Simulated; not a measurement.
Relaxed sheet of LuP:

```yaml
crystal:
  lattice:
    - [3.73872, 0.00000, 0.00000]
    - [0.00000, 3.73872, 0.00000]
    - [0.00000, 0.00000, 28.00000]
  periodic: [true, true, false]
  atoms:
    - { symbol: Lu, position: [0.00000, 0.00000, 0.50000] }
    - { symbol: P, position: [0.50000, 0.50000, 0.50000] }
```

All numbers below come from DFT PBE+D3(BJ), scalar-relativistic, plane waves, PAW. Cutoff 420 eV; k points 12×12×1 on the computed 2-atom cell (Γ-centred); Gaussian smearing, width 0.10 eV; no spin polarisation. The sheet is isolated along c (Coulomb cut-off).

Atoms relax at each strain; gaps are the least on the k mesh and, where one was run, the band path; stress is positive in compression; a small gap beside an unstrained semimetal counts as not resolved, since a crossing can lie between the k points. Unstrained, the gap is none (metal or semimetal) and the thickness 0.000 Å.

Task: How does it respond to strain along x (y held)?

Result: 
| strain (%) | ΔE (meV/cell) | σxx (N/m) | σyy (N/m) | gap |
| --- | --- | --- | --- | --- |
| -2 | 13.2 | 1.57 | 0.80 | not resolved |
| +2 | 12.7 | -1.47 | -0.70 | not resolved |
| +5 | 78.5 | -3.54 | -1.46 | not resolved |

Spin-orbit coupling is left out, which matters for the bands of heavy elements. The sheet is a generated trial structure of the square type, which may not exist. Gaps are read on the k points sampled, so a band crossing between them can be missed.

The stresses at ±2 % give C11 = 76 N/m along the strain and C12 = 38 N/m across it. The energy's curvature, (ΔE₊ + ΔE₋)/(ε²·A) with A = 13.98 Å², gives 74 N/m for C11.

Wall time of the runs with 2 atoms in the input, where recorded: PBE+D3(BJ) relaxation (3 runs), 52 to 58 s each; PBE+D3(BJ) cell relaxation, 3.9 min. They ran on 2 threads of AMD EPYC 7571. Launch command: `dft run input.yaml --threads 2 --pin off --max-ram 5632MiB --backend cpu --events-out ev --progress --plain --runs-dir out`. The times give a sense of scale, and aren't a controlled comparison. The hosts were shared with other jobs. The program was a development build.
